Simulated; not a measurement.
Theory: DFT PBE, scalar-relativistic, plane waves, PAW. All cells share a 420 eV cutoff and Γ-centred k meshes spaced about 0.3 Å⁻¹ or finer (0.25 for metals, 2π included). No spin polarisation in the final relaxations.

These are static total energies at zero pressure. All come from trial cells, and lower structures may exist.

Task: Order these relaxed structures of ZrTa₂N₄ by energy, lowest first, with the energy over the lowest of them.
A.

```
Zr Ta N
1.0
    10.70403    0.00000    0.00000
     0.00000    3.09014    0.00000
     0.00000    0.00000    5.19388
Zr Ta N
2 4 8
Cartesian
  5.3520 0.0000 0.0000
  0.0000 0.0000 0.0000
  8.0280 1.5451 4.2724
  2.6760 0.0000 3.3660
  2.6760 1.5451 0.9215
  8.0280 0.0000 1.8279
  6.7710 0.0000 3.5304
  3.9330 0.0000 1.6635
  3.9506 1.5451 4.3591
  6.7534 1.5451 0.8348
  9.2850 0.0000 3.5304
  1.4190 0.0000 1.6635
  9.3027 1.5451 0.8348
  1.4014 1.5451 4.3591
```

B.

```
Zr Ta N
1.0
     5.33157    0.00000    0.00000
     0.00000    3.09444    0.00000
    -1.97548    0.00000    5.31475
Zr Ta N
1 2 4
Direct
  0.68536 0.50000 0.51580
  0.01699 0.00000 0.04948
  0.47598 0.50000 0.95480
  0.43456 0.00000 0.21713
  0.89239 0.50000 0.22004
  0.59188 0.00000 0.75644
  0.07284 0.50000 0.79631
```

C.

```
Zr Ta N
1.0
     5.27998    0.00000    0.00000
     0.00000    3.12599    0.00000
    -1.66712    0.00000    5.22732
Zr Ta N
1 2 4
Direct
  0.00000 0.00000 0.00000
  0.50000 0.00000 0.50000
  0.00000 0.50000 0.50000
  0.23030 0.00000 0.71793
  0.74398 0.50000 0.73901
  0.76970 0.00000 0.28207
  0.25602 0.50000 0.26099
```

D.

```
Zr Ta N
1.0
     0.00000    4.45623    4.45623
     4.45623    0.00000    4.45623
     4.45623    4.45623    0.00000
Zr Ta N
2 4 8
Cartesian
  4.4562 4.4562 4.4562
  6.6844 6.6844 6.6844
  3.3422 3.3422 1.1141
  1.1141 1.1141 1.1141
  1.1141 3.3422 3.3422
  3.3422 1.1141 3.3422
  5.6547 3.2578 5.6547
  3.2578 5.6547 5.6547
  5.6547 5.6547 3.2578
  3.2578 3.2578 3.2578
  7.8828 5.4859 5.4859
  5.4859 7.8828 5.4859
  5.4859 5.4859 7.8828
  7.8828 7.8828 7.8828
```

Result: C (0 meV/atom), B (28 meV/atom), A (53 meV/atom), D (69 meV/atom). Forms: C P2/m; B Pm; A Pmma; D spinel type, Fd-3m. Counting N atoms around Ta and Zr (those within 1.25 times the shortest such distance or 1.15 times the sum of covalent radii, 1.27 where that leaves under three): C has Zr 6, Ta 6; B has Zr 6, Ta 6; A has Zr 6, Ta 6; D has Zr 4, Ta 6.

Spin–orbit coupling, which can matter for Ta, is left out. With atoms moved at random, P2/m, Pm and Pmma came back. Without a clear test, and held by symmetry: Fd-3m. Some candidate types were left out of the draw beforehand, so a known form may be missing.

Time and hardware: 8 of the runs behind this (PBE cell relaxation; inputs of 7 to 14 atoms) needed 7.7 s to 4 min of wall time each (median 24 s), on one thread of AMD EPYC 9R45 (Zen 5). Launch command: `dft run input.yaml --threads 1 --pin off --max-ram 2560MiB --backend cpu --events-out ev --progress --plain --runs-dir out`. The hosts were shared, so the times are rough. The program was a development build.
